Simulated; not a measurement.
The cell is Al3GaSb4, ordered on the zincblende lattice (P-43m) with 8 atoms a cell; cell and atoms were relaxed with r2SCAN. It is cubic, P-43m (No. 215); a = 6.167 Å in the conventional setting, 29.32 Å³ an atom. Al is surrounded by 4 Sb at 2.67 Å; Sb is surrounded by 1 Ga at 2.67 Å and 3 Al at 2.67 Å; Ga is surrounded by 4 Sb at 2.67 Å.

The questions ask for values computed with a PAW code on this geometry. Simulation only: non-magnetic, and no claim that this is the phase found in nature.

Q: Is there a gap with PBE, and of what kind?

A: The PBE gap is indirect, 0.47 eV (Γ to R), below the direct gap of 0.71 eV at Γ.

Q: What does PBE+SOC give for the gap (4×4×4 mesh)?

A: PBE+SOC gives an indirect gap of 0.26 eV, from Γ to R; the least direct gap is 0.50 eV at Γ. The gap differs by -0.21 eV from PBE's.

Q: Estimate the gap with r2SCAN on 4×4×4.

A: The r2SCAN gap is indirect, 0.76 eV (Γ to R), below the direct gap of 0.99 eV at Γ. The gap differs by +0.29 eV from PBE's.

Only the levels marked +SOC include spin-orbit coupling.

Run but not listed, since they were read on a mesh alone, on too coarse a mesh, or into states of the vacuum: HSE06, PBE0.

Cost: 5 timed runs behind this (inputs of 8 atoms) took 7.3 to 32 s of wall time each (median 11 s), on 4 threads of Arm Neoverse V1. Among them: r2SCAN single point, 7.3 s; PBE relaxation, 9 s; PBE band structure, 11 s; r2SCAN relaxation, 25 s. The times give a sense of scale, and aren't a controlled comparison. The hosts were shared with other jobs. The program was a development build.
